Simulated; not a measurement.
input.yaml

```yaml
crystal:
  lattice:
    - [2.8316300166, 0.0, 0.0]
    - [-1.4158150083, 2.4522635285, 0.0]
    - [0.0, 0.0, 4.5916298294]
  atoms:
    - { symbol: Ir, position: [0.3333333333, 0.6666666667, 0.25] }
    - { symbol: Ir, position: [0.6666666667, 0.3333333333, 0.75] }
hamiltonian:
  xc: rpbe
  pseudopotentials:
    kind: paw
    paw:
      Ir: "pseudopotentials/Ir.paw"
basis:
  ecutwfc: 420
  fft_grid_basis: typed
kpoints:
  mp_grid: { grid: [15, 15, 8], shift: [0, 0, 0] }
magnetization:
  spin_polarized: false
scf:
  occupations: { method: fermi_dirac, width: 0.1 }
  lower_state_search: "off"
output:
  stress: true
```

Output

```
Engine: dft, x86_64-unknown-linux-gnu
Pseudopotentials: kind: paw
Pseudopotential: Ir, paw, valence charge 17, recommended cutoff 420 eV (normal) 
Functional definition: RPBE
  parameter kappa = 0.804
  parameter beta = 0.06672455060314922
  exchange = rpbe_x(kappa = kappa, mu = beta*pi^2/3)
  correlation = pbe_c(beta = beta)
Crystal: 2 atoms, lattice volume = 31.884 Å³
Basis set: ecut = 420 eV, 615 PW (Γ)
Bands: 21, of which v1, the nominal top of the filled ones, is band 17 counted from 1 (16 counted from 0)
Symmetry: 24 space group operations
Space group: P63/mmc (ITA 194), of the structure as read, at distance tolerance 3.2e-5 Å
k-points: 135 of 1800
Non-local potential: Ir, projectors of the file, l = 0: 3, l = 1: 2, l = 2: 2, l = 3: 1
PAW form: soft (Blöchl's): semilocal exchange-correlation on the pseudo side does not see the compensation charge
PAW frozen core: Ir, regenerated for the run's functional, and the local potential with it (the file was generated under x = pbe(κ = 0.804, μ = 0.2195149727645171), c = pbe(β = 0.06672455060314922))
PAW one-centre angular grid: Ir, 590 points (default); XC on 64 Gauss nodes
Initial density: superposition of atomic densities (neutral atoms: chi_scale 0, normalization atom), corrected by the library's trained network
Initial wavefunctions: pseudopotential atomic-orbital guess
Functional: x = rpbe, c = pbe(β = 0.06672455060314922)
SCF iter   1: F=—  HF=-23897.230164 eV  |F-HF|=—  |Δ(HF+E_count)|=         —  Δρ=7.11e-3  dr2=4.50e-3  ethr=1.77e-3  ⟨swp⟩=4.4  Hψ=10610  notcnv=0
SCF iter   2: F=—  HF=-23897.235065 eV  |F-HF|=—  |Δ(HF+E_count)|=   4.90e-3  Δρ=4.25e-3  dr2=1.71e-3  ethr=1.32e-5  ⟨swp⟩=2.0  Hψ=4959  notcnv=0
SCF iter   3: F=—  HF=-23897.237322 eV  |F-HF|=—  |Δ(HF+E_count)|=   2.26e-3  Δρ=3.35e-4  dr2=1.08e-5  ethr=5.04e-6  ⟨swp⟩=2.0  Hψ=4073  notcnv=0
SCF iter   4: F=—  HF=-23897.237337 eV  |F-HF|=—  |Δ(HF+E_count)|=   1.51e-5  Δρ=6.69e-5  dr2=1.07e-6  ethr=3.17e-8  ⟨swp⟩=2.1  Hψ=3876  notcnv=0
iter 5 did not close the SCF: its close was put off for the readings that it lacked (scf_convergence_deferred on its scf_iter line)
SCF iter   5: F=-23897.237338 eV  HF=-23897.237338 eV  |F-HF|=4.66e-9  |Δ(HF+E_count)|=   5.04e-7  Δρ=1.60e-5  dr2=6.88e-8  ethr=3.15e-9  ⟨swp⟩=2.0  Hψ=3886  notcnv=0
SCF iter   6: F=-23897.237338 eV  HF=-23897.237338 eV  |F-HF|=3.93e-10  |Δ(HF+E_count)|=   4.50e-9  Δρ=2.97e-6  dr2=2.18e-9  ethr=2.02e-10  ⟨swp⟩=2.1  Hψ=9398  notcnv=0
SCF 1 converged in 6 iterations: F = -23897.237338 eV  dr2 = 2.18e-9
SCF converged after 6 iterations
Free energy (F): -23897.237338 eV
Harris-Foulkes:  -23897.237338 eV  (|F-HF|=3.93e-10)
Internal energy: -23897.144387 eV  (E = F + TS)
E sigma→0 (E₀):  -23897.190862 eV
Entropy (-TS):   -0.092951 eV (-46.476 meV/atom)
Fermi energy:    22.350059 eV
--- Per-component energies (eV) ---
  E_band       = -268.197756
  E_kinetic    = 1238.266728
  E_local      = -2401.403856  (includes V_loc(G=0)·N_el)
  E_nonlocal   = 143.265442
  E_hartree    = 904.212940
  E_xc         = -533.243915
  E_vxc        = -595.639382  (∫ρ·V_xc dr)
  E_paw        = -18472.657073  (= ΣΔE_a)
  E_vpaw       = -461.111558  (= ΣTr[D̂ρ^β])
  E_aug_tail   = 0.000151  (compensation charges beyond the density's cutoff)
  E_ewald      = -4775.521760
  E_core_change = -0.063044  (= ΣΔE_core)
  E_smearing   = -0.092951  (= −TS)
  E_closure    = -0.000000  (closes the sum)
  Σ components = -23897.237338   (vs F -23897.237338, Δ=0.00e0)
--- Stress (GPa, compression-positive) ---
      -20.405201       0.000000      -0.000000
        0.000000     -20.405201      -0.000000
       -0.000000      -0.000000     -21.023462
  P = ⅓ Tr σ = -20.6113 GPa (-206.113 kbar)
```

Time and hardware: the RPBE equation of state behind this (2 atoms in its input) took 1.3 s of wall time on 2 threads of Intel Xeon Platinum 8488C (Sapphire Rapids). The host was shared with other jobs. The program was a development build.
